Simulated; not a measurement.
Input

```yaml
crystal:
  lattice:
    - [3.5996230182, 0.0, 0.0]
    - [-1.7998115091, 3.1173649778, 0.0]
    - [0.0, 0.0, 11.5524372057]
  atoms:
    - { symbol: La, position: [0.0, 1.0, 0.0] }
    - { symbol: La, position: [1.0, 1.0, 0.5] }
    - { symbol: La, position: [0.3333333333, 0.6666666667, 0.75] }
    - { symbol: La, position: [0.6666666667, 0.3333333333, 0.25] }
hamiltonian:
  xc: lda
  pseudopotentials:
    kind: paw
    paw:
      La: "pseudopotentials/La.paw"
basis:
  ecutwfc: 420
  fft_grid_basis: typed
kpoints:
  mp_grid: { grid: [10, 10, 3], shift: [0, 0, 0] }
magnetization:
  spin_polarized: false
scf:
  occupations: { method: gaussian, width: 0.03 }
  lower_state_search: "off"
output:
  stress: true
  write_density: true
  write_potential: true
  elf: true
  volumetric_format: npy
```

and its output:

```
Warning: the record states the generating functional pbe (its physics header spells it `PBE`), which answers neither for hamiltonian.xc's functional nor for the lda family's — results may be inconsistent (PPs are generated against a specific XC)
Engine: dft, aarch64-unknown-linux-gnu
Pseudopotentials: kind: paw
Pseudopotential: La, paw, valence charge 11, recommended cutoff 420 eV (normal) 
Functional definition: SPW92
  exchange = slater_x
  correlation = pw_c
Crystal: 4 atoms, lattice volume = 129.634 Å³
Basis set: ecut = 420 eV, 2487 PW (Γ)
Bands: 27, of which v1, the nominal top of the filled ones, is band 22 counted from 1 (21 counted from 0)
Symmetry: 24 space group operations
Space group: P63/mmc (ITA 194), of the structure as read, at distance tolerance 5.1e-5 Å
k-points: 28 of 300
Non-local potential: La, projectors of the file, l = 0: 3, l = 1: 2, l = 2: 2, l = 3: 3
PAW form: soft (Blöchl's): semilocal exchange-correlation on the pseudo side does not see the compensation charge
PAW frozen core: La, regenerated for the run's functional, and the local potential with it (the file was generated under x = pbe(κ = 0.804, μ = 0.2195149727645171), c = pbe(β = 0.06672455060314922))
PAW one-centre angular grid: La, 590 points (default); XC on 64 Gauss nodes
Initial density: superposition of atomic densities (neutral atoms: chi_scale 0, normalization atom), corrected by the library's trained network
Initial wavefunctions: pseudopotential atomic-orbital guess
Functional: x = slater, c = lda
SCF iter   1: F=—  HF=-24304.590950 eV  |F-HF|=—  |Δ(HF+E_count)|=         —  Δρ=6.14e-3  dr2=4.91e-2  ethr=1.77e-3  ⟨swp⟩=7.0  Hψ=3938  notcnv=0
SCF iter   2: F=—  HF=-24304.579025 eV  |F-HF|=—  |Δ(HF+E_count)|=   1.19e-2  Δρ=3.06e-3  dr2=1.31e-2  ethr=1.12e-4  ⟨swp⟩=4.1  Hψ=1889  notcnv=0  defer=13
SCF iter   3: F=—  HF=-24304.577357 eV  |F-HF|=—  |Δ(HF+E_count)|=   1.67e-3  Δρ=1.34e-3  dr2=2.69e-3  ethr=2.99e-5  ⟨swp⟩=3.5  Hψ=1146  notcnv=0  defer=13
SCF iter   4: F=—  HF=-24304.576998 eV  |F-HF|=—  |Δ(HF+E_count)|=   3.59e-4  Δρ=2.92e-4  dr2=1.97e-4  ethr=6.12e-6  ⟨swp⟩=2.3  Hψ=1077  notcnv=0  defer=13
SCF iter   5: F=—  HF=-24304.576974 eV  |F-HF|=—  |Δ(HF+E_count)|=   2.35e-5  Δρ=5.47e-5  dr2=2.80e-6  ethr=4.47e-7  ⟨swp⟩=1.5  Hψ=786  notcnv=0  defer=13
SCF iter   6: F=—  HF=-24304.576974 eV  |F-HF|=—  |Δ(HF+E_count)|=   7.39e-7  Δρ=7.07e-6  dr2=6.50e-8  ethr=2.27e-10  ⟨swp⟩=13.8  Hψ=7066  notcnv=0
SCF iter   7: F=-24304.576974 eV  HF=-24304.576974 eV  |F-HF|=2.11e-10  |Δ(HF+E_count)|=  1.46e-10  Δρ=1.17e-6  dr2=1.54e-9  ethr=1.48e-10  ⟨swp⟩=6.7  Hψ=4972  notcnv=0
SCF 1 converged in 7 iterations: F = -24304.576974 eV  dr2 = 1.54e-9
SCF converged after 7 iterations
Free energy (F): -24304.576974 eV
Harris-Foulkes:  -24304.576974 eV  (|F-HF|=2.11e-10)
Internal energy: -24304.572797 eV  (E = F + TS)
E sigma→0 (E₀):  -24304.574885 eV
Entropy (-TS):   -0.004177 eV (-1.044 meV/atom)
Fermi energy:    12.686269 eV
--- Per-component energies (eV) ---
  E_band       = -105.083226
  E_kinetic    = 781.611796
  E_local      = -1167.607039  (includes V_loc(G=0)·N_el)
  E_nonlocal   = 395.434016
  E_hartree    = 373.076922
  E_xc         = -557.255888
  E_vxc        = -594.751448  (∫ρ·V_xc dr)
  E_paw        = -20974.479387  (= ΣΔE_a)
  E_vpaw       = -265.924610  (= ΣTr[D̂ρ^β])
  E_aug_tail   = -0.000001  (compensation charges beyond the density's cutoff)
  E_ewald      = -3156.644081
  E_core_change = 1.290865  (= ΣΔE_core)
  E_smearing   = -0.004177  (= −TS)
  E_closure    = 0.000000  (closes the sum)
  Σ components = -24304.576974   (vs F -24304.576974, Δ=0.00e0)
--- Stress (GPa, compression-positive) ---
       -0.028778       0.000000      -0.000000
        0.000000      -0.028778       0.000000
       -0.000000       0.000000      -0.193224
  P = ⅓ Tr σ = -0.0836 GPa (-0.836 kbar)
--- Band table (eV; the first three rows and the last of 28) ---
  k-point 0: bands = ["-20.1447", "-19.9835", "-19.9621", "-19.7913", "-4.7748", "-3.8158", "-3.8006", "-3.0007", "-3.0007", "-2.8750", "-2.8750", "-2.8473", "-2.8473", "-2.7162", "-2.7162", "-2.6695", "9.5303", "10.6808", "10.8885", "10.9036", "13.2343", "13.4149", "13.8638", "13.8927", "13.8964", "13.8964", "13.9776"]
  k-point 1: bands = ["-20.1223", "-20.0603", "-19.8828", "-19.8161", "-4.6523", "-4.3076", "-3.2671", "-2.9825", "-2.9825", "-2.9326", "-2.9326", "-2.8363", "-2.7884", "-2.7884", "-2.7358", "-2.7358", "9.7885", "10.4086", "10.7488", "10.8996", "13.2140", "13.5345", "13.8164", "13.9317", "13.9317", "13.9810", "13.9810"]
  k-point 2: bands = ["-20.1185", "-19.9640", "-19.9426", "-19.7793", "-4.7158", "-3.8371", "-3.8237", "-3.1602", "-3.0518", "-2.9845", "-2.9677", "-2.9106", "-2.8827", "-2.8751", "-2.7349", "-2.6961", "9.8496", "10.9712", "11.1919", "11.2010", "12.7993", "13.1199", "13.2326", "13.3083", "13.4767", "14.0105", "14.0202"]
  k-point 27: bands = ["-19.7618", "-19.7547", "-19.7238", "-19.7170", "-4.3594", "-4.3141", "-4.3074", "-4.1441", "-3.9721", "-3.9391", "-3.7538", "-3.6834", "-3.3951", "-3.2238", "-3.1581", "-3.0939", "11.2805", "11.3014", "11.9493", "12.3762", "12.4021", "12.6718", "12.7157", "12.8473", "13.5417", "13.6501", "13.7582"]
```

Launched by

```sh
dft run input.yaml --threads 2 --pin off --max-ram 5120MiB --backend cpu --events-out ev --progress --plain --runs-dir out
```

On 2 threads of Arm Neoverse V1 (shared host) this took about 5.7 s of wall time and 11 s of CPU time, with 0.41 GiB at the peak.
